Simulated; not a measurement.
# The stack of Ga2SSe under 1T-SnS2, shifted by a third of the diagonal between two gates

How do the bands of the stack of Ga2SSe under 1T-SnS2, shifted by a third of the diagonal follow a displacement field between two gates?

Program: an electronic-structure code. Level of theory: plane-wave DFT, PBE-D3(BJ), built-in PAW. Results are calculated unless marked as measured.

## Step 1: The starting structure

The cell holds 7 atoms: 1 Se, 2 Ga, 3 S and 1 Sn. Cell: a = 3.702 Å, b = 3.702 Å, c = 49.595 Å, α = 90.0°, β = 90.0°, γ = 120.0°. Regions: layer 1: Ga2SSe, 4 atoms (1 Se, 2 Ga and 1 S); layer 2: 1T-SnS2, 3 atoms (2 S and 1 Sn). Vacuum lies along c.

## Step 2: Relaxing the slab

The starting cell is a guess, so the in-plane lattice and the atoms are relaxed first, with the slab cut off from its images along the normal.

Contents of input.yaml:

```yaml
crystal:
  lattice:
    - [3.7025, 0.0, 0.0]
    - [-1.85125, 3.2064590575, 0.0]
    - [0.0, 0.0, 49.5948421411]
  atoms:
    - { symbol: Se, position: [0.3333333333, 0.6666666667, 0.40629225] }
    - { symbol: Ga, position: [0.0, 0.0, 0.4303773716] }
    - { symbol: Ga, position: [0.0, 0.0, 0.479576036] }
    - { symbol: S, position: [0.3333333333, 0.6666666667, 0.4966176771] }
    - { symbol: S, position: [0.0, 0.0, 0.5571078383] }
    - { symbol: Sn, position: [0.3333333333, 0.6666666667, 0.5754077942] }
    - { symbol: S, position: [0.6666666667, 0.3333333333, 0.59370775] }
  periodic: [true, true, false]
kpoints:
  mp_grid: { grid: [12, 12, 1] }
hamiltonian:
  xc: pbe
  dispersion: d3bj
scf:
  occupations: { method: fermi_dirac, width: 0.05 }
  convergence: { dr2_threshold: 1.0e-09 }
relax:
  f_tol: 0.004
  max_steps: 90
  cell: {}
output:
  write_potential: true
  write_density: true
  volumetric_format: npy
```

Run with:

```
> dft run input.yaml --threads 4 --pin off --max-ram 6144MiB --backend cpu --events-out ev --progress --plain --runs-dir out
```

Numbers of over 12 decimals in the logs are rounded to 6 here.

Log:

```text
Warning: relax.cell: scf.convergence.dr2_threshold = 1e-9 eV is looser than the 1.88024992757e-10 eV advised for a relaxation that steers and ends on the stress (1e-10 eV for each atom of the cell: 7, times the square of relax.cell.stress_2d_tol = 0.05 N/m over 19.3 Å (the atoms' height at the walk's start and 5 Å past either face), 2.591e-2 GPa, over a crystal's default 0.05). What an SCF threshold leaves in a stress goes as its square root, and in the free energy as the threshold itself, and one threshold admits the most on a small cell: [figures from the program's tests cut] Set scf.convergence.dr2_threshold to 1.88024992757e-10 eV or tighter. [rest of the remark cut]
Engine: dft, aarch64-unknown-linux-gnu
Pseudopotentials: kind: paw
Pseudopotential: Se, paw, valence charge 16, recommended cutoff 420 eV (normal), Se.paw
Pseudopotential: Ga, paw, valence charge 13, recommended cutoff 420 eV (normal), Ga.paw
Pseudopotential: S, paw, valence charge 6, recommended cutoff 420 eV (normal), S.paw
Pseudopotential: Sn, paw, valence charge 14, recommended cutoff 420 eV (normal), Sn.paw
Functional definition: PBE
  parameter kappa = 0.804
  parameter beta = 0.066725
  exchange = pbe_x(kappa = kappa, mu = beta*pi^2/3)
  correlation = pbe_c(beta = beta)
Crystal: 7 atoms, lattice volume = 588.786 Å³
Basis set: ecut = 420 eV, 11577 PW (Γ), exchange–correlation on 50×50×720 points (8 copies of the dense FFT grid, shifted against one another)
Bands: 45, of which v1, the nominal top of the filled ones, is band 37 counted from 1 (36 counted from 0)
Symmetry: 6 space group operations
Space group: P3m1 (ITA 156), of the structure as read, at distance tolerance 8.4e-5 Å
k-points: 19 of 144 (time reversal used)
Non-local potential: Se, projectors of the file, l = 0: 2, l = 1: 2, l = 2: 3, l = 3: 1
Non-local potential: Ga, projectors of the file, l = 0: 2, l = 1: 2, l = 2: 3, l = 3: 1
Non-local potential: S, projectors of the file, l = 0: 2, l = 1: 2, l = 2: 2
Non-local potential: Sn, projectors of the file, l = 0: 2, l = 1: 2, l = 2: 2, l = 3: 2
PAW form: soft (Blöchl's): semilocal exchange-correlation on the pseudo side does not see the compensation charge
PAW one-centre angular grid: Se, 590 points (default); XC on 64 Gauss nodes
PAW one-centre angular grid: Ga, 590 points (default); XC on 64 Gauss nodes
PAW one-centre angular grid: S, 110 points (default); XC on 64 Gauss nodes
PAW one-centre angular grid: Sn, 590 points (default); XC on 64 Gauss nodes
Initial density: superposition of atomic densities (neutral atoms: chi_scale 0, normalization atom), corrected by the library's trained network
Initial wavefunctions: pseudopotential atomic-orbital guess
Functional: x = pbe(κ = 0.804, μ = 0.219515), c = pbe(β = 0.066725)
SCF iter   1: F=—  HF=-21767.268284 eV  |F-HF|=—  |Δ(HF+E_count)|=         —  Δρ=1.67e-3  dr2=4.15e-2  ethr=1.77e-3  ⟨swp⟩=18.6  Hψ=6307  notcnv=0  defer=11
preconditioner: auto → Resta (q_TF=auto, 1.931 Å⁻¹)  ε∞=1.6  [insulator: Δε(μ)=1.457 eV  Ē_g=15.250 eV  σ=0.050 eV  W_gap=1.00  n_scr=30 (ndim 8)  ℏωp=12.2 eV  f_vac=0.738  D(μ)=0.00/eV (n_scr^D=0)  ε∞_Penn≈1.6  vacuum switching on, ρ_ref=1.7e-2 e/Å³]
SCF iter   2: F=—  HF=-21767.255667 eV  |F-HF|=—  |Δ(HF+E_count)|=   1.26e-2  Δρ=8.24e-4  dr2=1.29e-2  ethr=5.61e-5  ⟨swp⟩=3.9  Hψ=2104  notcnv=0  defer=45
SCF iter   3: F=—  HF=-21767.254513 eV  |F-HF|=—  |Δ(HF+E_count)|=   1.15e-3  Δρ=4.95e-4  dr2=6.87e-3  ethr=1.74e-5  ⟨swp⟩=3.4  Hψ=1591  notcnv=0  defer=45
SCF iter   4: F=—  HF=-21767.254087 eV  |F-HF|=—  |Δ(HF+E_count)|=   4.25e-4  Δρ=2.30e-4  dr2=1.46e-3  ethr=9.29e-6  ⟨swp⟩=2.8  Hψ=1108  notcnv=0  defer=45
SCF iter   5: F=—  HF=-21767.254042 eV  |F-HF|=—  |Δ(HF+E_count)|=   4.50e-5  Δρ=1.30e-4  dr2=1.47e-4  ethr=1.97e-6  ⟨swp⟩=2.9  Hψ=1307  notcnv=0  defer=45
SCF iter   6: F=—  HF=-21767.254107 eV  |F-HF|=—  |Δ(HF+E_count)|=   6.45e-5  Δρ=6.75e-5  dr2=3.48e-5  ethr=1.99e-7  ⟨swp⟩=3.2  Hψ=1739  notcnv=0  defer=45
SCF iter   7: F=—  HF=-21767.254097 eV  |F-HF|=—  |Δ(HF+E_count)|=   1.03e-5  Δρ=2.61e-5  dr2=3.62e-6  ethr=4.70e-8  ⟨swp⟩=2.7  Hψ=1322  notcnv=0  defer=45
SCF iter   8: F=—  HF=-21767.254125 eV  |F-HF|=—  |Δ(HF+E_count)|=   2.88e-5  Δρ=7.80e-6  dr2=2.62e-7  ethr=4.89e-9  ⟨swp⟩=3.1  Hψ=1679  notcnv=0  defer=45
SCF iter   9: F=—  HF=-21767.254126 eV  |F-HF|=—  |Δ(HF+E_count)|=   1.54e-7  Δρ=2.81e-6  dr2=3.62e-8  ethr=3.54e-10  ⟨swp⟩=3.0  Hψ=1790  notcnv=0  defer=45
SCF iter  10: F=—  HF=-21767.254126 eV  |F-HF|=—  |Δ(HF+E_count)|=   8.56e-8  Δρ=9.36e-7  dr2=5.22e-9  ethr=4.89e-11  ⟨swp⟩=2.9  Hψ=1731  notcnv=0  defer=45
SCF iter  11: F=-21767.254126 eV  HF=-21767.254126 eV  |F-HF|=1.92e-9  |Δ(HF+E_count)|=   9.78e-9  Δρ=3.27e-7  dr2=5.38e-10  ethr=1.35e-12  ⟨swp⟩=13.4  Hψ=7408  notcnv=0
SCF 1 converged in 11 iterations: F = -21767.254126 eV  dr2 = 5.38e-10
  greatest PAW one-centre occupation: 1.000 electrons in one spin orbital (limit 2), on the Se atom at site 0 (counted from 0), in its partial waves of l = 2
relax step   1: F+E_penalty+E_count = -21767.25412574 eV  Δ(F+E_penalty+E_count) = +0.000e0 eV  max|allowed force component| = 6.074e0 eV/Å  Δτ_max = 0.0000 Å  P = +26.256 N/m  Ω = 588.786 Å³  fix = [c, alpha, beta]  reactions: c +0.000 N/m  (11 SCF iters, accepted)
Crystal: 7 atoms, lattice volume = 598.530 Å³
Basis set: ecut = 420 eV, 11721 PW (Γ), exchange–correlation on 50×50×720 points (8 copies of the dense FFT grid, shifted against one another)
Initial density: handed on by an earlier stage of this run
Initial wavefunctions: those handed on with the density
iter 1 solved again at ethr=2.38e-4 eV; its pass at ethr=3.10e-3 eV (dr2=1.76e-1 eV) is discarded
SCF iter   1: F=—  HF=-21769.455523 eV  |F-HF|=—  |Δ(HF+E_count)|=         —  Δρ=4.20e-3  dr2=1.74e-1  ethr=2.38e-4  ⟨swp⟩=4.2  Hψ=5845  notcnv=0
preconditioner: auto → Resta (q_TF=auto, 1.926 Å⁻¹)  ε∞=1.7  [insulator: Δε(μ)=1.130 eV  Ē_g=15.023 eV  σ=0.050 eV  W_gap=1.00  n_scr=30 (ndim 8)  ℏωp=12.1 eV  f_vac=0.735  D(μ)=0.00/eV (n_scr^D=0)  ε∞_Penn≈1.7  vacuum switching on, ρ_ref=1.6e-2 e/Å³]
SCF iter   2: F=—  HF=-21769.415857 eV  |F-HF|=—  |Δ(HF+E_count)|=   3.97e-2  Δρ=1.95e-3  dr2=2.50e-2  ethr=2.35e-4  ⟨swp⟩=4.8  Hψ=1824  notcnv=0  defer=4
SCF iter   3: F=—  HF=-21769.417734 eV  |F-HF|=—  |Δ(HF+E_count)|=   1.88e-3  Δρ=1.16e-3  dr2=4.24e-2  ethr=3.38e-5  ⟨swp⟩=4.1  Hψ=1559  notcnv=0  defer=35
SCF iter   4: F=—  HF=-21769.413437 eV  |F-HF|=—  |Δ(HF+E_count)|=   4.30e-3  Δρ=7.72e-4  dr2=3.47e-3  ethr=3.38e-5  ⟨swp⟩=3.1  Hψ=1108  notcnv=0  defer=35
[...]
relax step   5: F+E_penalty+E_count = -21770.82897933 eV  Δ(F+E_penalty+E_count) = -9.174e-2 eV  max|allowed force component| = 1.275e-1 eV/Å  Δτ_max = 0.1946 Å  P = -0.861 N/m  Ω = 590.617 Å³  energy of the carried Pulay correction = -1.845e-4 eV  fix = [c, alpha, beta]  reactions: c -0.000 N/m  (13 SCF iters, accepted)
[...]
relax step   6: F+E_penalty+E_count = -21770.85626967 eV  Δ(F+E_penalty+E_count) = -2.729e-2 eV  max|allowed force component| = 1.852e-1 eV/Å  Δτ_max = 0.1402 Å  P = -0.461 N/m  Ω = 582.045 Å³  energy of the carried Pulay correction = +6.843e-4 eV  fix = [c, alpha, beta]  reactions: c -0.000 N/m  (13 SCF iters, accepted)
[...]
relax step   7: F+E_penalty+E_count = -21770.86410379 eV  Δ(F+E_penalty+E_count) = -7.834e-3 eV  max|allowed force component| = 4.945e-2 eV/Å  Δτ_max = 0.0851 Å  P = -0.022 N/m  Ω = 580.817 Å³  energy of the carried Pulay correction = +8.098e-4 eV  fix = [c, alpha, beta]  reactions: c -0.000 N/m  (11 SCF iters, accepted)
[...]
relax step   8: F+E_penalty+E_count = -21770.86448122 eV  Δ(F+E_penalty+E_count) = -3.774e-4 eV  max|allowed force component| = 2.488e-2 eV/Å  Δτ_max = 0.0132 Å  P = -0.025 N/m  Ω = 580.384 Å³  energy of the carried Pulay correction = +8.541e-4 eV  fix = [c, alpha, beta]  reactions: c -0.000 N/m  (9 SCF iters, accepted)
[...]
relax step   9: F+E_penalty+E_count = -21770.86455425 eV  Δ(F+E_penalty+E_count) = -7.303e-5 eV  max|allowed force component| = 1.894e-3 eV/Å  Δτ_max = 0.0037 Å  P = +0.015 N/m  Ω = 580.068 Å³  energy of the carried Pulay correction = +8.865e-4 eV  fix = [c, alpha, beta]  reactions: c +0.000 N/m  (8 SCF iters, accepted)
Initial wavefunctions: pseudopotential atomic-orbital guess (no wavefunctions were taken with the density)
iter 1 solved again at ethr=2.42e-7 eV; its pass at ethr=3.10e-3 eV (dr2=1.79e-4 eV) is discarded
SCF iter   1: F=—  HF=-21770.864028 eV  |F-HF|=—  |Δ(HF+E_count)|=         —  Δρ=8.15e-6  dr2=1.16e-7  ethr=2.42e-7  ⟨swp⟩=6.3  Hψ=9184  notcnv=0
eigensolver tolerance schedule: the retry pair's looser diagonalisation over-reported the residual by 1544.87 of it (diagonalisation noise at 0.14 of the residual, at the tolerance the schedule requests for it); recorded, not acted on — ethr = c·dr2/N_el stays at c = 1.0e-1
preconditioner: auto → Resta (q_TF=auto, 1.936 Å⁻¹)  ε∞=1.7  [insulator: Δε(μ)=0.881 eV  Ē_g=14.776 eV  σ=0.050 eV  W_gap=1.00  n_scr=30 (ndim 8)  ℏωp=12.3 eV  f_vac=0.712  D(μ)=0.00/eV (n_scr^D=0)  ε∞_Penn≈1.7  vacuum switching on, ρ_ref=1.6e-2 e/Å³]
SCF iter   2: F=—  HF=-21770.864032 eV  |F-HF|=—  |Δ(HF+E_count)|=   3.97e-6  Δρ=5.68e-6  dr2=9.30e-8  ethr=1.56e-10  ⟨swp⟩=4.5  Hψ=2553  notcnv=0
SCF iter   3: F=—  HF=-21770.864032 eV  |F-HF|=—  |Δ(HF+E_count)|=   6.43e-8  Δρ=2.32e-6  dr2=2.55e-7  ethr=1.26e-10  ⟨swp⟩=2.1  Hψ=1371  notcnv=0
SCF iter   4: F=—  HF=-21770.864032 eV  |F-HF|=—  |Δ(HF+E_count)|=   2.47e-8  Δρ=1.13e-6  dr2=4.42e-8  ethr=1.26e-10  ⟨swp⟩=3.4  Hψ=1419  notcnv=0
SCF iter   5: F=—  HF=-21770.864032 eV  |F-HF|=—  |Δ(HF+E_count)|=   4.23e-9  Δρ=3.30e-7  dr2=1.19e-9  ethr=5.97e-11  ⟨swp⟩=1.9  Hψ=1113  notcnv=0
SCF iter   6: F=-21770.864032 eV  HF=-21770.864032 eV  |F-HF|=6.48e-10  |Δ(HF+E_count)|=  2.47e-10  Δρ=1.22e-7  dr2=3.11e-10  ethr=1.35e-12  ⟨swp⟩=15.7  Hψ=7127  notcnv=0
SCF 10 converged in 6 iterations: F = -21770.864032 eV  dr2 = 3.11e-10
relax step  10: F+E_penalty+E_count = -21770.86403202 eV  Δ(F+E_penalty+E_count) = +5.222e-4 eV  max|allowed force component| = 1.935e-3 eV/Å  Δτ_max = 0.0000 Å  P = -0.019 N/m  Ω = 580.068 Å³  fix = [c, alpha, beta]  reactions: c -0.000 N/m  stress off target by 1.88e-2 N/m on what of the cell is left free  SCF on the basis re-selected at this cell (its energy is not comparable with the rows above)  (6 SCF iters)
basis re-selected at this cell: Δ(F+E_penalty+E_count) = +5.222e-4 eV, ΔP = -0.033 N/m vs the last step (what re-selecting the basis moved, of the pressure what is left beyond the Pulay correction that the steps carried, after the strain that the cell walked since its last selection, with what the two solves' SCF thresholds leave and, on support functions, any second-order correction that the steps lacked; it is no m [...]
WARN: The output density's exchange-correlation potential varies sharply where the density is thin. Do not read a vacuum level from v_tot or v_xc, or from such a field of the output density. On a cell that repeats whose density bears no net charge and no dipole along the vacuum's axis use v_es (v_loc + v_h of the components); under efield.dipole_correction with no amplitude use v_es + v_field, which holds any externa [...]
SCF converged after 6 iterations
Free energy (F): -21770.864032 eV
Harris-Foulkes:  -21770.864032 eV  (|F-HF|=6.48e-10)
Internal energy: -21770.864016 eV  (E = F + TS)
E sigma→0 (E₀):  -21770.864024 eV
Entropy (-TS):   -0.000016 eV (-0.002 meV/atom)
Fermi energy:    -5.477082 eV
--- Per-component energies (eV) ---
  E_band       = -1585.352023
  E_kinetic    = 856.019647
  E_local      = -348103.301184  (includes V_loc(G=0)·N_el)
  E_nonlocal   = 309.538389
  E_hartree    = 173452.697729
  E_xc         = -913.488744
  E_vxc        = -569.295640  (∫ρ·V_xc dr)
  E_paw        = -11832.703848  (= ΣΔE_a)
  E_vpaw       = -983.706859  (= ΣTr[D̂ρ^β])
  E_aug_tail   = -0.000783  (compensation charges beyond the density's cutoff)
  E_ewald      = 164462.185590
  E_disp       = -1.810813  (pairwise vdW)
  E_smearing   = -0.000016  (= −TS)
  E_closure    = 0.000000  (closes the sum)
  Σ components = -21770.864032   (vs F -21770.864032, Δ=0.00e0)
--- Forces (eV/Å), atoms counted from 1 ---
  atom   1  Se     0.00000000     0.00000000    -0.00193576
  atom   2  Ga     0.00000000    -0.00000000     0.00135375
  atom   3  Ga     0.00000000    -0.00000000     0.00075554
  atom   4  S      0.00000000     0.00000000    -0.00122879
  atom   5  S      0.00000000    -0.00000000     0.00057034
  atom   6  Sn     0.00000000     0.00000000     0.00007666
  atom   7  S      0.00000000     0.00000000     0.00040485
  max |Σ_I F_I| component: 3.41e-6 eV/Å
--- 2D stress c σ (N/m, compression-positive) ---
       -0.018827      -0.000000      -0.000000
       -0.000000      -0.018827      -0.000000
       -0.000000      -0.000000      -0.000000
  P = ½ c Tr σ = -0.0188 N/m
--- Band table (eV; the first three rows and the last of 19) ---
  k-point 0: bands = [... 33 lower, -6.7428, -6.1525, -6.1525, -6.0627, -4.2143, -3.6115, -2.8279, -2.6131, ... 4 higher]
  k-point 1: bands = [... 33 lower, -6.7601, -6.6721, -6.2752, -5.9751, -3.9002, -3.2830, -2.4270, -2.1862, ... 4 higher]
  k-point 2: bands = [... 33 lower, -7.2319, -6.6517, -6.5766, -5.9806, -3.7036, -2.8302, -2.3501, -1.8922, ... 4 higher]
  k-point 18: bands = [... 33 lower, -7.6551, -7.5353, -7.2690, -7.1744, -3.9382, -3.4253, -2.4418, -1.2224, ... 4 higher]
  the weakly bound empty levels are not read free of the cell's end (no_gap_told)
--- Relaxed structure (9 steps of the walk, 9 accepted, 1 SCFs on fresh bases) ---
  F+E_penalty+E_count = -21770.86403202 eV   max|allowed force component| = 1.935e-3 eV/Å   (the final SCF, on the basis selected at the relaxed cell)
  cell:  # Å, volume = 580.0679 Å³
    - [3.674987, -1.0181708108977397e-18, 0]
    - [-1.837494, 3.182632, 0]
    - [0, 0, 49.5948421411]
  atoms:
    - { symbol: Se, position: [0.333333, 0.666667, 0.398403] }
    - { symbol: Ga, position: [8.901049921904283e-18, -1.3216940769962574e-17, 0.423086] }
    - { symbol: Ga, position: [8.84142914604026e-18, -1.3216940769962576e-17, 0.472405] }
    - { symbol: S, position: [0.333333, 0.666667, 0.493511] }
    - { symbol: S, position: [6.7817141818505786e-18, -1.3216940769962412e-17, 0.554092] }
    - { symbol: Sn, position: [0.333333, 0.666667, 0.583885] }
    - { symbol: S, position: [0.666667, 0.333333, 0.613704] }
```

Wall time 5 min (4 threads of Arm Neoverse N1, shared host); peak memory 1.2 GiB.

The steps of the relaxation:

| step | energy less that of the first step (eV) | largest force component (eV/Å) | volume (Å³) |
| --- | --- | --- | --- |
| 1 | 0.0000 | 6.0742 | 588.79 |
| 2 | -2.1594 | 3.7603 | 598.53 |
| 3 | -3.1810 | 1.8012 | 598.66 |
| 4 | -3.4831 | 0.4256 | 593.78 |
| 5 | -3.5749 | 0.1275 | 590.62 |
| 6 | -3.6021 | 0.1852 | 582.04 |
| 7 | -3.6100 | 0.0495 | 580.82 |
| 8 | -3.6104 | 0.0249 | 580.38 |
| 9 | -3.6104 | 0.0019 | 580.07 |
| 10* | -3.6099 | 0.0019 | 580.07 |

Relaxation steps marked * repeat the geometry before them on a plane-wave basis chosen anew for their cell, so energy and pressure can jump there.

Forces are held to the 6 operations that the run works with; a distortion that breaks them can't arise in this run.

| cell as run | before | after | change |
| --- | --- | --- | --- |
| a (Å) | 3.702 | 3.675 | -0.7 % |
| b (Å) | 3.702 | 3.675 | -0.7 % |

The atoms that moved most (Å, along periodic axes as changes of fractional coordinates times the final cell, across vacuum about the mean position):

| atom | dx | dy | dz | length |
| --- | --- | --- | --- | --- |
| S7 | 0.000 | 0.000 | 0.992 | 0.992 |
| Sn6 | 0.000 | 0.000 | 0.420 | 0.420 |
| Se1 | 0.000 | 0.000 | -0.391 | 0.391 |
| Ga2 | 0.000 | 0.000 | -0.362 | 0.362 |
| Ga3 | 0.000 | 0.000 | -0.356 | 0.356 |
| S4 | 0.000 | 0.000 | -0.154 | 0.154 |
| S5 | 0.000 | 0.000 | -0.150 | 0.150 |

Final coordinates:

```cif
data_structure
_symmetry_space_group_name_H-M 'P 1'
_symmetry_Int_Tables_number 1
_cell_length_a 3.6750
_cell_length_b 3.6750
_cell_length_c 49.5948
_cell_angle_alpha 90.000
_cell_angle_beta 90.000
_cell_angle_gamma 120.000
_cell_volume 580.07
loop_
_atom_site_label
_atom_site_type_symbol
_atom_site_fract_x
_atom_site_fract_y
_atom_site_fract_z
_atom_site_occupancy
Se1 Se 0.33333 0.66667 0.39840 1
Ga2 Ga 0.00000 0.00000 0.42309 1
Ga3 Ga 0.00000 0.00000 0.47241 1
S4 S 0.33333 0.66667 0.49351 1
S5 S 0.00000 0.00000 0.55409 1
Sn6 Sn 0.33333 0.66667 0.58388 1
S7 S 0.66667 0.33333 0.61370 1
```

The lattice constant a goes from 3.702 to 3.675 Å.

[end of part 1 of 3]

[Logs are printed without paths, hosts, clocks, repeated set-up lines and the standing remarks that a program may print on its own settings, such as how far it seeks lower states.]

[Hosts, paths, dates, database ids (printed as entryN), source tags and the programs' standing remarks are cut or masked in the printed files.]

[Maps of the electrostatic potential energy from the program leave out the sawtooth potential of an applied field or a dipole correction, so their vacuum need not be flat; planar profiles and work functions include it.]
